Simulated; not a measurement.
An input:

```yaml
crystal:
  lattice:
    - [-1.7852893466, 1.7852893466, 1.7852893466]
    - [1.7852893466, -1.7852893466, 1.7852893466]
    - [1.7852893466, 1.7852893466, -1.7852893466]
  atoms:
    - { symbol: Cd, position: [0.0, 0.0, 0.0] }
hamiltonian:
  xc: lda
  pseudopotentials:
    kind: paw
    paw:
      Cd: "pseudopotentials/Cd.paw"
basis:
  ecutwfc: 420
  fft_grid_basis: typed
kpoints:
  mp_grid: { grid: [14, 14, 14], shift: [0, 0, 0] }
magnetization:
  spin_polarized: false
scf:
  occupations: { method: fermi_dirac, width: 0.1 }
  lower_state_search: "off"
output:
  stress: true
```

and its output:

```
Warning: the record states the generating functional pbe (its physics header spells it `PBE`), which answers neither for hamiltonian.xc's functional nor for the lda family's — results may be inconsistent (PPs are generated against a specific XC)
Engine: dft, x86_64-unknown-linux-gnu
Pseudopotentials: kind: paw
Pseudopotential: Cd, paw, valence charge 20, recommended cutoff 420 eV (normal) 
Functional definition: SPW92
  exchange = slater_x
  correlation = pw_c
Crystal: 1 atoms, lattice volume = 22.761 Å³
Basis set: ecut = 420 eV, 429 PW (Γ)
Bands: 14, of which v1, the nominal top of the filled ones, is band 10 counted from 1 (9 counted from 0)
Symmetry: 48 space group operations
Space group: Im-3m (ITA 229), of the structure as read, at distance tolerance 2.8e-5 Å
k-points: 104 of 2744
Non-local potential: Cd, projectors of the file, l = 0: 3, l = 1: 2, l = 2: 2, l = 3: 1
PAW form: soft (Blöchl's): semilocal exchange-correlation on the pseudo side does not see the compensation charge
PAW frozen core: Cd, regenerated for the run's functional, and the local potential with it (the file was generated under x = pbe(κ = 0.804, μ = 0.2195149727645171), c = pbe(β = 0.06672455060314922))
PAW one-centre angular grid: Cd, 590 points (default); XC on 64 Gauss nodes
Initial density: superposition of atomic densities (neutral atoms: chi_scale 0, normalization atom), corrected by the library's trained network
Initial wavefunctions: pseudopotential atomic-orbital guess
Functional: x = slater, c = lda
SCF iter   1: F=—  HF=-8117.762739 eV  |F-HF|=—  |Δ(HF+E_count)|=         —  Δρ=9.41e-3  dr2=1.32e-2  ethr=1.77e-3  ⟨swp⟩=5.2  Hψ=7340  notcnv=0
SCF iter   2: F=—  HF=-8117.758744 eV  |F-HF|=—  |Δ(HF+E_count)|=   3.99e-3  Δρ=3.12e-3  dr2=1.11e-3  ethr=6.58e-5  ⟨swp⟩=2.4  Hψ=3211  notcnv=0
SCF iter   3: F=—  HF=-8117.758507 eV  |F-HF|=—  |Δ(HF+E_count)|=   2.37e-4  Δρ=1.06e-3  dr2=7.44e-5  ethr=5.57e-6  ⟨swp⟩=2.0  Hψ=1934  notcnv=0
SCF iter   4: F=—  HF=-8117.758547 eV  |F-HF|=—  |Δ(HF+E_count)|=   4.02e-5  Δρ=1.13e-4  dr2=3.20e-6  ethr=3.72e-7  ⟨swp⟩=2.0  Hψ=2333  notcnv=0
SCF iter   5: F=—  HF=-8117.758547 eV  |F-HF|=—  |Δ(HF+E_count)|=   4.24e-8  Δρ=3.09e-5  dr2=1.30e-7  ethr=1.60e-8  ⟨swp⟩=2.4  Hψ=1996  notcnv=0
SCF iter   6: F=-8117.758547 eV  HF=-8117.758547 eV  |F-HF|=8.19e-11  |Δ(HF+E_count)|=   3.20e-9  Δρ=2.71e-6  dr2=7.32e-10  ethr=5.00e-10  ⟨swp⟩=3.0  Hψ=3964  notcnv=0
SCF 1 converged in 6 iterations: F = -8117.758547 eV  dr2 = 7.32e-10
SCF converged after 6 iterations
Free energy (F): -8117.758547 eV
Harris-Foulkes:  -8117.758547 eV  (|F-HF|=8.19e-11)
Internal energy: -8117.744304 eV  (E = F + TS)
E sigma→0 (E₀):  -8117.751426 eV
Entropy (-TS):   -0.014243 eV (-14.243 meV/atom)
Fermi energy:    13.254997 eV
--- Per-component energies (eV) ---
  E_band       = -416.274569
  E_kinetic    = 504.976833
  E_local      = -3012.225356  (includes V_loc(G=0)·N_el)
  E_nonlocal   = 39.600882
  E_hartree    = 1406.488473
  E_xc         = -175.542352
  E_vxc        = -221.413521  (∫ρ·V_xc dr)
  E_paw        = -3946.505258  (= ΣΔE_a)
  E_vpaw       = -540.190483  (= ΣTr[D̂ρ^β])
  E_aug_tail   = 0.000011  (compensation charges beyond the density's cutoff)
  E_ewald      = -2935.304106
  E_core_change = 0.766569  (= ΣΔE_core)
  E_smearing   = -0.014243  (= −TS)
  E_closure    = -0.000000  (closes the sum)
  Σ components = -8117.758547   (vs F -8117.758547, Δ=0.00e0)
--- Stress (GPa, compression-positive) ---
       -5.124906       0.000000      -0.000000
       -0.000000      -5.124906      -0.000000
        0.000000       0.000000      -5.124906
  P = ⅓ Tr σ = -5.1249 GPa (-51.249 kbar)
```

Time and hardware: the run behind this needed 1.1 s of wall time on 2 threads of AMD EPYC 7R13 (Zen 3). The host was shared, so the time is rough. The program was a development build.
